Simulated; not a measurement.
Computed with DFT PBE, scalar-relativistic, plane waves, PAW. Settings: cutoff 420 eV, Γ-centred meshes spaced at most about 0.3 Å⁻¹, and about 0.25 Å⁻¹ or finer for metals (2π included), Gaussian smearing. No spin polarisation.

These are static total energies at zero pressure.

Compare these two cells of Ge2F, each relaxed at this level.

1. Space group P6/mmm (No. 191), hexagonal, a = 4.364 Å, c = 2.931 Å. Around Ge lie 3 Ge at 2.52 Å, 6 F at 2.91 Å and 2 Ge at 2.93 Å; around F lie 12 Ge at 2.91 Å and 2 F at 2.93 Å (long contacts).

2. Space group P4_2/nmc (No. 137), tetragonal, a = 2.792 Å, c = 12.830 Å. Around Ge lie 2 F at 2.38 Å; around F lie 4 Ge at 2.38 Å and 4 F at 2.79 Å.

**Question.** Which form is favoured at zero pressure, and by what margin per atom?

**Answer.** Cell 2 is lower, by 116 meV/atom. Cell 1 has space group P6/mmm (No. 191), 16.1 Å³/atom and no gap on its mesh; cell 2 has space group P4_2/nmc (No. 137), 16.7 Å³/atom and no gap. Counting F atoms around Ge (those within 1.25 times the shortest such distance or 1.15 times the sum of covalent radii; the shortest distance is added where it is long for a bond), cell 1 has Ge 6 from 2.9 Å and cell 2 has Ge 2 from 2.4 Å. Cell 1 holds Ge–Ge nets (shortest 2.52 Å); in cell 2 the shortest Ge–Ge distance is 2.79 Å, near bonding range too. Both come from invented guesses. The lowest form computed isn't among them: it has space group Immm (No. 71), 17.3 Å³/atom and lies 99 meV/atom below the best shown.

Weakly bound directions are ill-defined at this level, which has no dispersion term (P4_2/nmc), and this can change margins and order among such cells. In P6/mmm an odd number of electrons in the primitive cell allows no gap without spin; a larger cell or a magnetic state could open one. Cells relaxed within their symmetry can be saddle points. Some candidate types were left out of the draw beforehand, so a known form may be missing.
